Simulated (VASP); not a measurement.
# SiC: an input that fails (molecular dynamics with a thermostat)

SiC, F-43m (no. 216), 24 atoms in the cell.

INCAR:
```
  GGA = PS
  PREC = Normal
  ENCUT = 400
  EDIFF = 1E-5
  NELMIN = 4
  NELM = 60
  ALGO = Normal
  LREAL = Auto
  LASPH = True
  ISMEAR = 0
  SIGMA = 0.05
  ISYM = 0
  LWAVE = False
  LCHARG = False
  IBRION = 0
  NSW = 64
  POTIM = 1.0
  TEBEG = 800
  TEEND = 800
  ISIF = 2
  RANDOM_SEED = 412323 0 0
  MDALGO = 3
  LANGEVIN_GAMMA = 2000 2000
  KPAR = 4
  NCORE = 2
```

KPOINTS:
```
k-points
0
Monkhorst-Pack
  2 2 2
```

POSCAR:
```
SiC
1.0
    0.0000000000      4.3580000000      4.3580000000
    4.3580000000      0.0000000000      4.3580000000
    6.5370000000      6.5370000000      0.0000000000
Si C
12 12
Direct
    0.0000000000      0.0000000000      0.0000000000
    0.0000000000      0.0000000000      0.3333333333
    0.0000000000      0.0000000000      0.6666666667
    0.0000000000      0.5000000000      0.0000000000
    0.0000000000      0.5000000000      0.3333333333
    0.0000000000      0.5000000000      0.6666666667
    0.5000000000      0.0000000000      0.0000000000
    0.5000000000      0.0000000000      0.3333333333
    0.5000000000      0.0000000000      0.6666666667
    0.5000000000      0.5000000000      0.0000000000
    0.5000000000      0.5000000000      0.3333333333
    0.5000000000      0.5000000000      0.6666666667
    0.3750000000      0.3750000000      0.2500000000
    0.3750000000      0.3750000000      0.5833333333
    0.3750000000      0.3750000000      0.9166666667
    0.3750000000      0.8750000000      0.2500000000
    0.3750000000      0.8750000000      0.5833333333
    0.3750000000      0.8750000000      0.9166666667
    0.8750000000      0.3750000000      0.2500000000
    0.8750000000      0.3750000000      0.5833333333
    0.8750000000      0.3750000000      0.9166666667
    0.8750000000      0.8750000000      0.2500000000
    0.8750000000      0.8750000000      0.5833333333
    0.8750000000      0.8750000000      0.9166666667
```

Commands:
```
cat potpaw_PBE.64/Si/POTCAR potpaw_PBE.64/C/POTCAR > POTCAR
mpirun -np 8 vasp_std > vasp.out
```

VASP stops with:
```
Error: convergence problem! ---->  I REFUSE TO CONTINUE WITH THIS SICK JOB ... BYE!!! <----
```

Cause: friction far too strong.

The VASP run behind this (24 atoms in its input) lasted 8 s of wall time on 8 MPI ranks of Intel Xeon 6975P-C (Granite Rapids). The host was shared with other jobs, which can slow a run.
